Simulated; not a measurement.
**Co, fcc: geometry optimisation**

All numbers below come from DFT, LDA (PW92), plane waves (420 eV) with PAW, scalar-relativistic. (PAW data from PBE, frozen cores regenerated.)

k-point mesh 12×12×9, Fermi-Dirac smearing 0.05 eV, starting moments 1.70, -1.70 μB. Cell and atoms relax.

Starting structure:

```yaml
crystal:
  lattice:
    - [2.5018880127, 0.0, 0.0]
    - [0.0, 2.5018880127, 0.0]
    - [0.0, 0.0, 3.5382039592]
  atoms:
    - { symbol: Co, position: [0.0, 0.0, 0.0], spin: 1.7 }
    - { symbol: Co, position: [0.5, 0.5, 0.5], spin: -1.7 }
hamiltonian:
  xc: lda
  pseudopotentials:
    kind: paw
    paw:
      Co: "pseudopotentials/Co.paw"
basis:
  ecutwfc: 420
  fft_grid_basis: typed
kpoints:
  mp_grid: { grid: [12, 12, 9], shift: [0, 0, 0] }
magnetization:
  spin_polarized: true
scf:
  occupations: { method: fermi_dirac, width: 0.05 }
relax:
  max_steps: 60
  f_tol: 0.01
  cell: {}
output:
  write_density: true
  write_potential: true
  elf: true
  volumetric_format: npy
```

**Question.** The pressure at the start is -32.3 GPa. By how much does the volume change?

**Answer.** From 11.07 to 9.59 Å³ per atom, -13.4 %. The final cell has a = 3.373 Å.

**Question.** How much energy does the relaxation gain?

**Answer.** 171.6 meV per atom.

**Question.** Which magnetic state does it end in?

**Answer.** non-magnetic.

Time and hardware: the run behind this (2 atoms in its input) took 21 s on 2 threads of Arm Neoverse V2. The host was shared, so the time is rough. The program was a development build.
